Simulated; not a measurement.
A relaxation computed with an electronic-structure code, from input to last step.

```yaml
crystal:
  lattice:
    - [5.9200841632, 0.0, 0.0]
    - [0.0, 5.9200841632, 0.0]
    - [0.0, 0.0, 5.9200841632]
  atoms:
    - { symbol: Tl, position: [0.0, 0.5, 0.25] }
    - { symbol: Tl, position: [0.0, 0.5, 0.75] }
    - { symbol: Tl, position: [0.25, 0.0, 0.5] }
    - { symbol: Tl, position: [0.75, 0.0, 0.5] }
    - { symbol: Tl, position: [0.5, 0.75, 0.0] }
    - { symbol: Tl, position: [0.5, 0.25, 0.0] }
    - { symbol: Rh, position: [0.0, 0.0, 0.0] }
    - { symbol: Rh, position: [0.5, 0.5, 0.5] }
basis:
  ecutwfc: 420
kpoints:
  mp_grid: { grid: [4, 4, 4] }
hamiltonian:
  xc: pbe
scf:
  occupations: { method: gaussian, width: 0.1 }
  lower_state_search: "off"
output:
  forces: true
  stress: true
  eigenvalues: true
relax:
  adjacent_minimum: "off"
  f_tol: 0.04
  max_steps: 70
  cell: { stress_tol: 0.4 }
```

```bash
dft run input.yaml --threads 1 --pin off --max-ram 2560MiB --backend cpu --events-out ev --progress --plain --runs-dir out
```

The calculation used an electronic-structure code, DFT PBE, scalar-relativistic, plane waves, PAW.

Of 4 frames 4 are shown, positions in Å and forces in eV/Å; the SCF threshold varies from step to step. Steps run on the plane waves of an earlier cell, with a Pulay correction in the pressure. The basis is chosen afresh for the last frame, the zero of the energies, and at times for earlier ones too; energy and pressure step there, also at an unchanged geometry.

```xyz
8
Lattice="5.9201 0.0000 0.0000 0.0000 5.9201 0.0000 0.0000 0.0000 5.9201" Properties=species:S:1:pos:R:3:forces:R:3 pbc="T T T" step=1 free_energy_over_end_meV_per_atom=37.46 pressure_GPa=-4.13
Tl    0.0000    2.9600    1.4800    0.0000    0.0000    0.0000
Tl    0.0000    2.9600    4.4401    0.0000    0.0000    0.0000
Tl    1.4800    0.0000    2.9600    0.0000    0.0000    0.0000
Tl    4.4401    0.0000    2.9600    0.0000    0.0000    0.0000
Tl    2.9600    4.4401    0.0000    0.0000    0.0000    0.0000
Tl    2.9600    1.4800    0.0000    0.0000    0.0000    0.0000
Rh    0.0000    0.0000    0.0000    0.0000    0.0000    0.0000
Rh    2.9600    2.9600    2.9600    0.0000    0.0000    0.0000
8
Lattice="5.6968 0.0000 0.0000 0.0000 5.6968 0.0000 0.0000 0.0000 5.6968" Properties=species:S:1:pos:R:3:forces:R:3 pbc="T T T" step=2 free_energy_over_end_meV_per_atom=-0.38 pressure_GPa=0.72
Tl    0.0000    2.8484    1.4242    0.0000    0.0000    0.0000
Tl    0.0000    2.8484    4.2726    0.0000    0.0000    0.0000
Tl    1.4242    0.0000    2.8484    0.0000    0.0000    0.0000
Tl    4.2726    0.0000    2.8484    0.0000    0.0000    0.0000
Tl    2.8484    4.2726    0.0000    0.0000    0.0000    0.0000
Tl    2.8484    1.4242    0.0000    0.0000    0.0000    0.0000
Rh    0.0000    0.0000    0.0000    0.0000    0.0000    0.0000
Rh    2.8484    2.8484    2.8484    0.0000    0.0000    0.0000
8
Lattice="5.7277 0.0000 0.0000 0.0000 5.7277 0.0000 0.0000 0.0000 5.7277" Properties=species:S:1:pos:R:3:forces:R:3 pbc="T T T" step=3 free_energy_over_end_meV_per_atom=-0.81 pressure_GPa=-0.22
Tl    0.0000    2.8639    1.4319    0.0000    0.0000    0.0000
Tl    0.0000    2.8639    4.2958    0.0000    0.0000    0.0000
Tl    1.4319    0.0000    2.8639    0.0000    0.0000    0.0000
Tl    4.2958    0.0000    2.8639    0.0000    0.0000    0.0000
Tl    2.8639    4.2958    0.0000    0.0000    0.0000    0.0000
Tl    2.8639    1.4319    0.0000    0.0000    0.0000    0.0000
Rh    0.0000    0.0000    0.0000    0.0000    0.0000    0.0000
Rh    2.8639    2.8639    2.8639    0.0000    0.0000    0.0000
8
Lattice="5.7277 0.0000 0.0000 0.0000 5.7277 0.0000 0.0000 0.0000 5.7277" Properties=species:S:1:pos:R:3:forces:R:3 pbc="T T T" step=4 free_energy_over_end_meV_per_atom=0.00 pressure_GPa=-0.23
Tl    0.0000    2.8639    1.4319    0.0000    0.0000    0.0000
Tl    0.0000    2.8639    4.2958    0.0000    0.0000    0.0000
Tl    1.4319    0.0000    2.8639    0.0000    0.0000    0.0000
Tl    4.2958    0.0000    2.8639    0.0000    0.0000    0.0000
Tl    2.8639    4.2958    0.0000    0.0000    0.0000    0.0000
Tl    2.8639    1.4319    0.0000    0.0000    0.0000    0.0000
Rh    0.0000    0.0000    0.0000    0.0000    0.0000    0.0000
Rh    2.8639    2.8639    2.8639    0.0000    0.0000    0.0000
```

The start puts this composition into another compound's structure type, which needn't suit it. At the end the space group is Pm-3n (tolerance 0.05 Å).

It took 32 s on 1 thread of Arm Neoverse V2, with other jobs on the host, peak memory 0.48 GiB.

The k mesh is coarse. Spin–orbit coupling is left out, which can shift energies with elements as heavy as these.